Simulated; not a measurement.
All numbers below come from an electronic-structure code, DFT PBE, scalar-relativistic, plane waves, PAW. All cells share a 420 eV cutoff and Γ-centred k meshes spaced at most about 0.3 Å⁻¹ (about 0.25 or finer for metals, 2π included). No spin polarisation in the final relaxations.

Temperature and zero-point effects are left out.

Two relaxed structures of Al2BAs3:

1.

```
Al B As
1.0
     6.15768    0.00000    0.00000
    -3.07884    5.33271    0.00000
     0.00000    0.00000    3.82111
Al B As
2 1 3
Direct
  0.33333 0.66667 0.00000
  0.66667 0.33333 0.00000
  0.00000 0.00000 0.00000
  0.50000 0.00000 0.50000
  0.50000 0.50000 0.50000
  0.00000 0.50000 0.50000
```

2.

```
Al B As
1.0
     4.66386    0.00000    0.00000
    -2.33193    4.03902    0.00000
     0.00000    0.00000    8.42799
Al B As
2 1 3
Direct
  0.00000 0.00000 0.76363
  0.00000 0.00000 0.23637
  0.00000 0.00000 0.00000
  0.33333 0.66667 0.00000
  0.66667 0.33333 0.00000
  0.00000 0.00000 0.50000
```

Question: Which is lower in energy, and by how much?

Answer: Cell 1 is lower, by 9 meV/atom. Cell 1 has space group P6/mmm (No. 191), 20.9 Å³/atom and no gap on its mesh; cell 2 has space group P6/mmm (No. 191), 26.5 Å³/atom and no gap. Counting As or B atoms around Al (for each partner element, those within 1.25 times its shortest distance or 1.15 times the sum of covalent radii, where it is the nearest in units of that sum or under 1.3), cell 1 has Al 6 and cell 2 has Al 2. Even the lower one lies +0.94 eV/atom against the reference forms of the elements (uncorrected), so neither is stable at this level. In cell 1, Al has 6 As at 2.61 Å, 3 B at 3.56 Å and 3 Al at 3.56 Å; B is surrounded by 6 Al at 3.56 Å, 12 As at 3.62 Å and 2 B at 3.82 Å (long against covalent radii, as for large ions); As has 4 Al at 2.61 Å, 4 As at 3.08 Å and 4 B at 3.62 Å. In cell 2, Al is surrounded by 1 B at 1.99 Å, 1 As at 2.22 Å and 6 As at 3.35 Å; around B lie 2 Al at 1.99 Å and 6 As at 2.69 Å; As on a site of symmetry -6m2 is surrounded by 3 B at 2.69 Å, 3 As at 2.69 Å and 6 Al at 3.35 Å; 1 more site not described. Both come from invented guesses. A third cell relaxed alike, in P4mm, lies 0.75 eV/atom below the lower of the two.

For metals, differences of a few meV/atom aren't resolved. Weakly bound directions are ill-defined at this level, which has no dispersion term (P6/mmm at 26.5 Å³/atom), and this can change margins and order among such cells. B stands nearly free of neighbours here, and without spin polarisation the energy of such atoms comes out too high. Cells relaxed within their symmetry can be saddle points.

Time and hardware: 3 of the runs behind this (PBE cell relaxation; inputs of 6 atoms) needed 3.7 to 4.7 min of wall time each, on one thread of AMD EPYC (Zen 3). Launch command: `dft run input.yaml --threads 1 --pin off --max-ram 2560MiB --backend cpu --events-out ev --progress --plain --runs-dir out`. The hosts were shared with other jobs. The program was a development build.
